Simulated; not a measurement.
Level of theory: DFT PBE, scalar-relativistic, plane waves, PAW. Settings: cutoff 420 eV, Γ-centred meshes spaced at most about 0.3 Å⁻¹ (2π included), Gaussian smearing. No spin polarisation.

These are static total energies at zero pressure.

Compare these two cells of MgCd2O3, each relaxed at this level.

A.

```
Mg Cd O
1.0
     5.31880   -3.06590    0.00000
     5.31880    3.06590    0.00000
     0.00000    0.00000    5.56096
Mg Cd O
2 4 6
Direct
  0.83909 0.16091 0.50419
  0.16091 0.83909 0.00419
  0.50965 0.16487 0.99621
  0.83513 0.49035 0.99621
  0.49035 0.83513 0.49621
  0.16487 0.50965 0.49621
  0.52549 0.16752 0.40100
  0.83248 0.47451 0.40100
  0.86349 0.13651 0.86140
  0.16752 0.52549 0.90100
  0.47451 0.83248 0.90100
  0.13651 0.86349 0.36140
```

B.

```
Mg Cd O
1.0
    -1.64293    1.64293    6.92232
     1.64293   -1.64293    6.92232
     1.64293    1.64293   -6.92232
Mg Cd O
1 2 3
Cartesian
  0.0000 0.0000 0.0000
  0.0000 0.0000 9.2128
  0.0000 0.0000 4.6318
  0.0000 0.0000 2.1622
  0.0000 0.0000 11.6824
  0.0000 0.0000 6.9223
```

Question: Which is lower in energy, and by how much?

Answer: A is lower, by 62 meV/atom. A has Mg and Cd ordered on wurtzite sites, space group Cmc2_1 (No. 36), 15.1 Å³/atom and a gap of 0.85 eV on its mesh; B has Mg and Cd ordered on rock salt sites, space group I4/mmm (No. 139), 12.5 Å³/atom and a gap of 0.30 eV. Counting O atoms around Cd and Mg (those within 1.25 times the shortest such distance or 1.15 times the sum of covalent radii, 1.27 where that leaves under three), A has Mg 4, Cd 4 and B has Mg 6, Cd 6. The lower one is the more open, so pressure narrows the difference. Both come from invented guesses.

Kohn–Sham gaps at this level usually fall short of measured ones. Cells relaxed within their symmetry can be saddle points.
